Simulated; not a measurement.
## Zn$_{3}$N$_{2}$: zone-centre modes

Method: DFT PBE, scalar-relativistic, plane waves, PAW. Plane waves to 420 eV; Γ-centred k mesh 12×12×12; Gaussian smearing of 0.10 eV. No spin polarisation. Phonons by linear response, acoustic sum rule imposed.

The cell, relaxed at this level:
```
CELL_PARAMETERS angstrom
1.69495 0.97858 6.04930
-1.69495 0.97858 6.04930
0.00000 -1.95716 6.04930
ATOMIC_POSITIONS crystal
Zn 0.13330 0.13330 0.13330
Zn 0.68399 0.68399 0.68399
Zn 0.91170 0.91170 0.91170
N 0.79684 0.79684 0.79684
N 0.29607 0.29607 0.29607
```

It was reached by relaxing an invented guess, and it needn't be the stable form of this composition. In a metal, frequencies depend on the k mesh and the smearing, soft modes most.

(1) Is this structure stable against zone-centre distortions?

(2) List the optical modes at Γ (i marks imaginary ones).

Answers

(1) Yes, at Γ: no optical mode is imaginary. Strains and other wave vectors aren't tested by this run.

(2)
```tsv
frequency (THz)	degeneracy
2.57	2
3.93	2
4.35	1
7.07	2
7.50	1
8.40	1
14.32	1
15.01	2
```

The PBE phonon run behind this took 12 min of wall time on 3 threads of Arm Neoverse V1, with a peak memory of 3.1 GiB. Command: `dft run input.yaml --threads 3 --pin off --max-ram 7680MiB --backend cpu --events-out ev --progress --plain --runs-dir out`. The host was shared, so the time is rough. The program was a development build.
